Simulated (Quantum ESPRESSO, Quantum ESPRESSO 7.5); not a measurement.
# Co(0001), 5 layers against a metal electrode, stepped through the charge of the slab

Aim: how the results for Co(0001), 5 layers against a metal electrode change with the charge of the slab.

Program: Quantum ESPRESSO 7.5. Level of theory: plane-wave DFT, PBE, GBRV ultrasoft pseudopotentials. Results are calculated unless marked as measured.

## (1) The starting structure

Symmetry: P6_3/mmc, No. 194, hexagonal system. Conventional cell: a = 2.510 Å, b = 2.510 Å, c = 4.071 Å, α = 90.00°, β = 90.00°, γ = 120.00°. Co has 12 Co at 2.50 to 2.51 Å nearest.

Set-up: The slab is relaxed neutral, then held. ESM with bc3: vacuum below and a metal electrode about 6 Å above the top atoms. Cold smearing of 0.02 Ry. Charges are set per cell from the starting area. The slabs take the lattice constants of the bulk relaxed by the same program.

Members 2, 3, 4.5, 6, 7 and 8 took the same steps and show in the table alone.

## (2) Relaxing cell and ions of the reference

The bulk crystal is relaxed in cell and atoms; the members are built on its lattice constants.

The input, ref.vc.in:

```
&control
  prefix = 'ref.vc'
  outdir = './out'
  pseudo_dir = './pseudo'
  nstep = 40
  forc_conv_thr = 0.0003
  calculation = 'vc-relax'
/
&system
  ibrav = 0
  nat = 2
  ntyp = 1
  ecutwfc = 50
  ecutrho = 250
  occupations = 'smearing'
  smearing = 'mv'
  degauss = 0.02
  nspin = 2
  starting_magnetization(1) = 0.28
/
&electrons
  conv_thr = 1e-09
  mixing_beta = 0.4
  electron_maxstep = 120
/
&ions
/
&cell
  press_conv_thr = 0.3
/
ATOMIC_SPECIES
  Co  58.9332  co_pbe_v1.2.uspp.F.UPF
CELL_PARAMETERS angstrom
  2.51000000000000 0.00000000000000 0.00000000000000
  -1.25500000000000 2.17372376349894 0.00000000000000
  0.00000000000000 0.00000000000000 4.07122000000000
ATOMIC_POSITIONS crystal
  Co  0.333333333333 0.666666666667 0.250000000000
  Co  0.666666666667 0.333333333333 0.750000000000
K_POINTS automatic
  19 19 10 0 0 0
```

Launch:

```
OMP_NUM_THREADS=1 mpirun -n 4 pw.x -nk 4 -in ref.vc.in > ref.vc.out
```

The program printed:

```text
Program PWSCF v.7.5 starts
[citation notice left out]

     Parallel version (MPI & OpenMP), running on       4 processor cores
     Number of MPI processes:                 4
     Threads/MPI process:                     1

     MPI processes distributed on     1 nodes
[...]
Current dimensions of program PWSCF are:
     Max number of different atomic species (ntypx) = 10
     Max number of k-points (npk) =  40000
     Max angular momentum in pseudopotentials (lmaxx) =  4
     Message from routine setup:
     using ibrav=0 with symmetry is DISCOURAGED, use correct ibrav instead

     K-points division:     npool     =       4
     Subspace diagonalization in iterative solution of the eigenvalue problem:
     a serial algorithm will be used

     G-vector sticks info
     --------------------
     sticks:   dense  smooth     PW     G-vecs:    dense   smooth      PW
     Sum         379     313     97                 9909     7199    1303

     Using Slab Decomposition

     bravais-lattice index     =            0
     lattice parameter (alat)  =       4.7432  a.u.
     unit-cell volume          =     149.8992 (a.u.)^3
     number of atoms/cell      =            2
     number of atomic types    =            1
     number of electrons       =        34.00
     number of Kohn-Sham states=           21
     kinetic-energy cutoff     =      50.0000  Ry
     charge density cutoff     =     250.0000  Ry
     scf convergence threshold =      1.0E-09
     mixing beta               =       0.4000
     number of iterations used =            8  plain     mixing
     energy convergence thresh.=      1.0E-04
     force convergence thresh. =      3.0E-04
     press convergence thresh. =      3.0E-01
     Exchange-correlation= SLA  PW   PBE  PBE
                           (   1   4   3   4   0   0   0)
     nstep                     =           40

     celldm(1)=   4.743213  celldm(2)=   0.000000  celldm(3)=   0.000000
     celldm(4)=   0.000000  celldm(5)=   0.000000  celldm(6)=   0.000000

     crystal axes: (cart. coord. in units of alat)
               a(1) = (   1.000000   0.000000   0.000000 )
               a(2) = (  -0.500000   0.866025   0.000000 )
               a(3) = (   0.000000   0.000000   1.622000 )

     reciprocal axes: (cart. coord. in units 2 pi/alat)
               b(1) = (  1.000000  0.577350 -0.000000 )
               b(2) = (  0.000000  1.154701  0.000000 )
               b(3) = (  0.000000 -0.000000  0.616523 )

     PseudoPot. # 1 for Co read from file:
     ./pseudo/co_pbe_v1.2.uspp.F.UPF
     Pseudo is Ultrasoft + core correction, Zval = 17.0
     Generated by new atomic code, or converted to UPF format
     Using radial grid of  863 points,  6 beta functions with:
                l(1) =   0
                l(2) =   0
                l(3) =   1
                l(4) =   1
                l(5) =   2
                l(6) =   2
     Q(r) pseudized with  8 coefficients,  rinner =    1.200   1.200   1.200
                                                       1.200   1.200

     atomic species   valence    mass     pseudopotential
     Co               17.00    58.93320     Co( 1.00)

     Starting magnetic structure
     atomic species   magnetization
     Co              0.280

     24 Sym. Ops., with inversion, found (12 have fractional translation)

   Cartesian axes

     site n.     atom                  positions (alat units)
         1        Co     tau(   1) = (  -0.0000000   0.5773503   0.4055000  )
         2        Co     tau(   2) = (   0.5000000   0.2886751   1.2165000  )

     number of k points=   240  Marzari-Vanderbilt smearing, width (Ry)=  0.0200

     Number of k-points >= 100: set verbosity='high' to print them.

     Dense  grid:     9909 G-vectors     FFT dimensions: (  24,  24,  40)

     Smooth grid:     7199 G-vectors     FFT dimensions: (  24,  24,  36)

     Estimated max dynamical RAM per process >      55.08 MB

     Estimated total dynamical RAM >     205.82 MB

     Check: negative core charge=   -0.000042
     Generating pointlists ...
     new r_m :   0.4107 (alat units)  1.9478 (a.u.) for type    1

     Initial potential from superposition of free atoms

     starting charge      32.0000, renormalised to      34.0000
     Starting wfcs are   26 randomized atomic wfcs

     total cpu time spent up to now is        1.9 secs

     per-process dynamical memory:    51.2 Mb

     Self-consistent Calculation

     iteration #  1     ecut=    50.00 Ry     beta= 0.40
     Davidson diagonalization with overlap
     ethr =  1.00E-02,  avg # of iterations =  2.5

     total cpu time spent up to now is        6.1 secs

     total energy              =    -592.67081878 Ry
     estimated scf accuracy    <      13.89414853 Ry

     total magnetization       =     4.24 Bohr mag/cell
     absolute magnetization    =     4.40 Bohr mag/cell

     iteration #  2     ecut=    50.00 Ry     beta= 0.40
[...]
total energy              =    -596.13297991 Ry
     estimated scf accuracy    <       4.47540665 Ry

     total magnetization       =     3.06 Bohr mag/cell
     absolute magnetization    =     3.42 Bohr mag/cell

     iteration #  3     ecut=    50.00 Ry     beta= 0.40
[...]
total energy              =    -596.95369549 Ry
     estimated scf accuracy    <       0.10181192 Ry

     total magnetization       =     3.97 Bohr mag/cell
     absolute magnetization    =     4.35 Bohr mag/cell

     iteration #  4     ecut=    50.00 Ry     beta= 0.40
[...]
total energy              =    -596.97588351 Ry
     estimated scf accuracy    <       0.02699431 Ry

     total magnetization       =     3.54 Bohr mag/cell
     absolute magnetization    =     3.99 Bohr mag/cell

     iteration #  5     ecut=    50.00 Ry     beta= 0.40
[...]
total energy              =    -596.97744653 Ry
     estimated scf accuracy    <       0.00851529 Ry

     total magnetization       =     3.43 Bohr mag/cell
     absolute magnetization    =     3.88 Bohr mag/cell

     iteration #  6     ecut=    50.00 Ry     beta= 0.40
[...]
total energy              =    -596.97890344 Ry
     estimated scf accuracy    <       0.00051151 Ry

     total magnetization       =     3.36 Bohr mag/cell
     absolute magnetization    =     3.76 Bohr mag/cell

[...]
Cell gradient error     =      4.0E+00 kbar

     number of scf cycles    =   2
     number of bfgs steps    =   1

     enthalpy           old  =    -596.9790740855 Ry
     enthalpy           new  =    -596.9797389305 Ry

     CASE: enthalpy          _new < enthalpy          _old

     new trust radius        =       0.0015207082 bohr
     new conv_thr            =            1.0E-11 Ry

     new unit-cell volume =    146.15975 a.u.^3 (    21.65864 Ang^3 )
     density =      9.03666 g/cm^3

CELL_PARAMETERS (angstrom)
   2.490079811  -0.000000000   0.000000000
  -1.245039905   2.156472374   0.000000000
   0.000000000   0.000000000   4.033425385

ATOMIC_POSITIONS (crystal)
Co               0.3333333333        0.6666666667        0.2500000000
Co               0.6666666667        0.3333333333        0.7500000000

[...]
NEW-OLD atomic charge density approx. for the potential
     New effective cutoffs (rho, wfc):  252.45   50.94

     Check: negative core charge=   -0.000046
     Generating pointlists ...

     total cpu time spent up to now is       76.7 secs

     per-process dynamical memory:    58.5 Mb

     Self-consistent Calculation

     iteration #  1     ecut=    50.00 Ry     beta= 0.40
     Davidson diagonalization with overlap
     ethr =  1.00E-06,  avg # of iterations =  2.0

     Threshold (ethr) on eigenvalues was too large:
     Diagonalizing with lowered threshold

     Davidson diagonalization with overlap
     ethr =  6.50E-10,  avg # of iterations =  4.1

     total cpu time spent up to now is       85.1 secs

     total energy              =    -596.97974240 Ry
     estimated scf accuracy    <       0.00000037 Ry

     total magnetization       =     3.29 Bohr mag/cell
     absolute magnetization    =     3.66 Bohr mag/cell

[...]
iteration #  7     ecut=    50.00 Ry     beta= 0.40
[...]
Magnetic moment per site  (integrated on atomic sphere of radius R)
     atom   1 (R=0.411)  charge= 15.6440  magn=  1.7281
     atom   2 (R=0.411)  charge= 15.6440  magn=  1.7281

[...]
End of self-consistent calculation

     Number of k-points >= 100: set verbosity='high' to print the bands.

     the Fermi energy is    18.5239 ev

!    total energy              =    -596.97974252 Ry
     estimated scf accuracy    <          2.1E-12 Ry
     smearing contrib. (-TS)   =       0.00106580 Ry
     internal energy E=F+TS    =    -596.98080832 Ry

     The total energy is F=E-TS. E is the sum of the following terms:
     one-electron contribution =    -308.73610019 Ry
     hartree contribution      =     176.40535055 Ry
     xc contribution           =     -65.36897746 Ry
     ewald contribution        =    -399.28108123 Ry

     total magnetization       =     3.29 Bohr mag/cell
     absolute magnetization    =     3.66 Bohr mag/cell

     convergence has been achieved in   7 iterations

     Forces acting on atoms (cartesian axes, Ry/au):

     atom    1 type  1   force =     0.00000000    0.00000000   -0.00000000
     atom    2 type  1   force =    -0.00000000   -0.00000000    0.00000000

     Total force =     0.000000     Total SCF correction =     0.000000

     Computing stress (Cartesian axis) and pressure

          total   stress  (Ry/bohr**3)                   (kbar)     P=        0.50
   0.00000753   0.00000000  -0.00000000            1.11        0.00       -0.00
   0.00000000   0.00000753  -0.00000000            0.00        1.11       -0.00
  -0.00000000  -0.00000000  -0.00000494           -0.00       -0.00       -0.73

     Energy error            =      3.6E-06 Ry
     Gradient error          =      8.7E-27 Ry/Bohr
     Cell gradient error     =      1.1E+00 kbar

     number of scf cycles    =   3
     number of bfgs steps    =   2

     enthalpy           old  =    -596.9797389305 Ry
     enthalpy           new  =    -596.9797425203 Ry

     CASE: enthalpy          _new < enthalpy          _old

     new trust radius        =       0.0006472396 bohr
     new conv_thr            =            1.0E-11 Ry

     new unit-cell volume =    146.21225 a.u.^3 (    21.66642 Ang^3 )
     density =      9.03342 g/cm^3

CELL_PARAMETERS (angstrom)
   2.490746363  -0.000000000   0.000000000
  -1.245373182   2.157049625   0.000000000
   0.000000000   0.000000000   4.032714806

ATOMIC_POSITIONS (crystal)
Co               0.3333333333        0.6666666667        0.2500000000
Co               0.6666666667        0.3333333333        0.7500000000

[...]
NEW-OLD atomic charge density approx. for the potential
     New effective cutoffs (rho, wfc):  252.53   50.95

     Check: negative core charge=   -0.000046
     Generating pointlists ...

     total cpu time spent up to now is      106.8 secs

     per-process dynamical memory:    58.5 Mb

[...]
!    total energy              =    -596.97974290 Ry
[...]
Total force =     0.000000     Total SCF correction =     0.000000
[...]
number of bfgs steps    =   3
[...]
new trust radius        =       0.0002643833 bohr
[...]
!    total energy              =    -596.97974293 Ry
[...]
Total force =     0.000000     Total SCF correction =     0.000000
[...]
Self-consistent Calculation

     iteration #  1     ecut=    50.00 Ry     beta= 0.40
     Davidson diagonalization with overlap
     ethr =  1.00E-06,  avg # of iterations = 11.2

     total cpu time spent up to now is      174.8 secs

     total energy              =    -592.09807037 Ry
     estimated scf accuracy    <      14.60319190 Ry

     total magnetization       =     2.02 Bohr mag/cell
     absolute magnetization    =     2.06 Bohr mag/cell

[...]
iteration # 15     ecut=    50.00 Ry     beta= 0.40
[...]
Magnetic moment per site  (integrated on atomic sphere of radius R)
     atom   1 (R=0.411)  charge= 15.6436  magn=  1.7282
     atom   2 (R=0.411)  charge= 15.6436  magn=  1.7282

[...]
End of self-consistent calculation

     Number of k-points >= 100: set verbosity='high' to print the bands.

     the Fermi energy is    18.5182 ev

!    total energy              =    -596.97956458 Ry
     estimated scf accuracy    <          9.7E-12 Ry
     smearing contrib. (-TS)   =       0.00107170 Ry
     internal energy E=F+TS    =    -596.98063629 Ry

     The total energy is F=E-TS. E is the sum of the following terms:
     one-electron contribution =    -308.79159620 Ry
     hartree contribution      =     176.42665942 Ry
     xc contribution           =     -65.36867954 Ry
     ewald contribution        =    -399.24701998 Ry

     total magnetization       =     3.29 Bohr mag/cell
     absolute magnetization    =     3.66 Bohr mag/cell

     convergence has been achieved in  15 iterations

     Forces acting on atoms (cartesian axes, Ry/au):

     atom    1 type  1   force =     0.00000000    0.00000000   -0.00000000
     atom    2 type  1   force =    -0.00000000   -0.00000000    0.00000000

     Total force =     0.000000     Total SCF correction =     0.000000

     Computing stress (Cartesian axis) and pressure

          total   stress  (Ry/bohr**3)                   (kbar)     P=       -0.83
  -0.00000517  -0.00000000   0.00000000           -0.76       -0.00        0.00
   0.00000000  -0.00000517   0.00000000            0.00       -0.76        0.00
   0.00000000   0.00000000  -0.00000656            0.00        0.00       -0.96

[...]
=------------------------------------------------------------------------------=
   JOB DONE.
=------------------------------------------------------------------------------=
```

Elapsed: 3.8 min, on 4 MPI ranks of Arm Neoverse V1, shared host; peak memory 0.37 GiB; 15 min of CPU time.

Relaxation path:

```csv
step,energy less that of the first step (eV),largest force (eV/Å),volume (Å³)
1,0.0000,0.0000,22.21
2,-0.0090,0.0000,21.63
3,-0.0091,0.0000,21.66
4,-0.0091,0.0000,21.67
5,-0.0091,0.0000,21.66
6,-0.0067,0.0000,21.66
```

```csv
"conventional cell, symmetrised",before,after,change
a (Å),2.510,2.491,-0.8 %
b (Å),2.510,2.491,-0.8 %
c (Å),4.071,4.032,-1.0 %
volume (Å³/atom),11.11,10.83,-2.5 %
```

Final coordinates:

```cif
data_structure
_symmetry_space_group_name_H-M 'P 1'
_symmetry_Int_Tables_number 1
_cell_length_a 2.4907
_cell_length_b 2.4907
_cell_length_c 4.0323
_cell_angle_alpha 90.000
_cell_angle_beta 90.000
_cell_angle_gamma 120.000
_cell_volume 21.66
loop_
_atom_site_label
_atom_site_type_symbol
_atom_site_fract_x
_atom_site_fract_y
_atom_site_fract_z
_atom_site_occupancy
Co1 Co 0.33333 0.66667 0.25000 1
Co2 Co 0.66667 0.33333 0.75000 1
```

 The last row is no step: it is a fresh SCF in the final cell with a new plane-wave basis, +2 meV from the row before.

Numbers from this step:

- free energy: -8122.3208 eV
- Fermi energy: 18.52 eV
- magnetization: 3.29 μB
- absolute magnetization: 3.66 μB
- site moments: 1.728, 1.728 μB

(Continued in part 2 of 4.)

[Logs are printed without paths, hosts, clocks, repeated set-up lines and the standing remarks that a program may print on its own settings, such as how far it seeks lower states.]

[Hosts, paths, dates, database ids (printed as entryN), source tags and the programs' standing remarks are cut or masked in the printed files.]

[Maps of the electrostatic potential energy from the unnamed code leave out the sawtooth potential of an applied field or a dipole correction, so their vacuum need not be flat; planar profiles and work functions include it.]
